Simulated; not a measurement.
## Course of a relaxation: GaSb₂Te₂

The cell of GaSb₂Te₂ is invented: random cell by space group and Wyckoff sites (Pn-3m, No. 224). Its size is a rough estimate.

```
Ga Sb Te
1.0
     5.72345    0.00000    0.00000
     0.00000    5.72345    0.00000
     0.00000    0.00000    5.72345
Ga Sb Te
2 4 4
Direct
  0.00000 0.00000 0.00000
  0.50000 0.50000 0.50000
  0.75000 0.75000 0.75000
  0.25000 0.25000 0.75000
  0.25000 0.75000 0.25000
  0.75000 0.25000 0.25000
  0.25000 0.25000 0.25000
  0.75000 0.75000 0.25000
  0.75000 0.25000 0.75000
  0.25000 0.75000 0.75000
```

Theory: DFT PBE, scalar-relativistic, plane waves, PAW. Cutoff 420 eV, Gaussian smearing, Γ-centred meshes. Cell and atoms relax first on a coarse mesh and then on a finer one. In between, the cell is made exact in the group found at 0.06 Å. In metals the finer mesh still leaves noise of several meV/atom or more. The steps can't lower the symmetry of their start. No spin polarisation.

Steps on the 4×4×4 mesh (10 atoms, 9 steps). The free energy counts from the last step; the plane-wave basis is renewed at times, which shifts energy and pressure.

| step | ΔF (meV/atom) | V (Å³/atom) | P (GPa) |
| --- | --- | --- | --- |
| 1 | 1703.0 | 18.75 | 69.84 |
| 2 | 784.0 | 21.63 | 36.51 |
| 3 | 275.8 | 24.78 | 16.85 |
| 4 | 67.1 | 28.33 | 3.10 |
| 5 | 57.7 | 29.27 | 0.22 |
| 6 | 15.5 | 29.27 | 3.00 |
| 7 | 2.7 | 30.30 | 1.12 |
| 8 | 0.3 | 31.00 | 0.04 |
| 9 | 0.0 | 31.00 | 0.03 |

The relaxed structure, after a last relaxation on the converged mesh:

```
Ga Sb Te
1.0
     6.76373    0.00000    0.00000
     0.00000    6.76373    0.00000
     0.00000    0.00000    6.76373
Ga Sb Te
2 4 4
Direct
  0.00000 0.00000 0.00000
  0.50000 0.50000 0.50000
  0.75000 0.75000 0.75000
  0.25000 0.25000 0.75000
  0.25000 0.75000 0.25000
  0.75000 0.25000 0.25000
  0.25000 0.25000 0.25000
  0.75000 0.75000 0.25000
  0.75000 0.25000 0.75000
  0.25000 0.75000 0.75000
```

The symmetry stays Pn-3m (No. 224). The volume per atom grows by 65.0 %, from 18.7 to 30.9 Å³. The shortest distance goes from 2.48 Å (Ga–Sb and Ga–Te) to 2.93 Å (Ga–Sb and Ga–Te). The energy falls by about 1.7 eV/atom (the start's value is from the coarse mesh). Around Ga lie 4 Sb at 2.93 Å and 4 Te at 2.93 Å; around Sb lie 2 Ga at 2.93 Å and 6 Te at 3.38 Å; around Te lie 2 Ga at 2.93 Å and 6 Sb at 3.38 Å.

| Item | Value |
| --- | --- |
| Volume per atom | 30.94 Å³ |
| Density | 6.10 g/cm³ |
| Energy over the elements | +0.21 eV/atom |
| Gap on the 6×6×6 mesh of the 10-atom cell | 0 eV (a metal) |

Energies over the elements count from the elements' standard structures at the same level, with no fitted energy shifts.

The last run used Gaussian smearing of 0.10 eV. These runs have no spin–orbit coupling, which can matter for Sb and Te. The reference form of Te is held partly by dispersion forces, which this level lacks. A structure relaxed within its symmetry needn't be a true minimum. In all, the 3 runs took 8.4 min on 1 thread of Intel(R) Xeon(R) Processor @ 2.50GHz (Skylake/Cascade Lake), with other jobs on the host.
